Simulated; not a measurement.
## CuO under changes of volume

One of the cells (9.699 Å³/atom); the others are scaled copies at fixed shape and fractional positions:

```xyz
4
Lattice="3.1795 0.0000 0.0000 -1.5898 2.7536 0.0000 0.0000 0.0000 4.4315" Properties=species:S:1:pos:R:3 pbc="T T T"
Cu    0.0000    0.0000    0.0000
Cu    0.0000    0.0000    2.2157
O     0.0000    1.8357    1.1079
O     1.5898    0.9179    3.3236
```

Measurements of this composition are mostly on another form, of space group No. 15.

| Property | Result |
| --- | --- |
| Program | unnamed code |
| Functional | PBE |
| Potentials or basis | all-electron LAPW, scalar-relativistic |
| Cutoff | 411 eV (chosen from the basis error) |
| Basis error allowed | 0.001 eV/atom |
| k mesh | 10 × 10 × 6 |
| Occupations | fermi-dirac, width 0.05 eV |
| Spin | no spin polarisation |

```tsv
volume (Å³/atom)	energy over the lowest point (meV/atom)	pressure (GPa)
9.117	?	?
9.311	31.00	14.8
9.505	15.94	10.3
9.699	6.10	6.2
9.893	0.95	2.5
10.087	0.00	-0.7
10.281	2.79	-3.7
```

Task: What does the run at 9.117 Å³/atom give?

Result: Energy over the lowest point 51.92 meV/atom; pressure 19.9 GPa.

Worked out: A Birch-Murnaghan fit of order 3 (a polynomial in V^(-2/3)) to the other rows has its minimum at 10.04 Å³/atom with B0 = V·E''(V) = 165 GPa and B' = 4.7 at fixed shape and positions, which overstates the stiffness. It gives 51.92 meV/atom at 9.117 Å³/atom, against the run's 51.92, and -dE/dV = 19.9 GPa, against 19.9.

Energies are extrapolated to zero smearing.

Caveats: the run has no spin polarisation.

The runs don't all hold the same shells in valence.

Time and hardware: 7 timed runs behind this (PBE single point; inputs of 4 atoms) took 36 to 51 s of wall time each (median 42 s), on 2 threads of AMD EPYC (Zen 3). Launch command: `dft run input.yaml --threads 2 --pin off --max-ram 6144MiB --backend cpu --events-out ev --progress --plain --runs-dir out`. The hosts were shared, and the program was a development build.
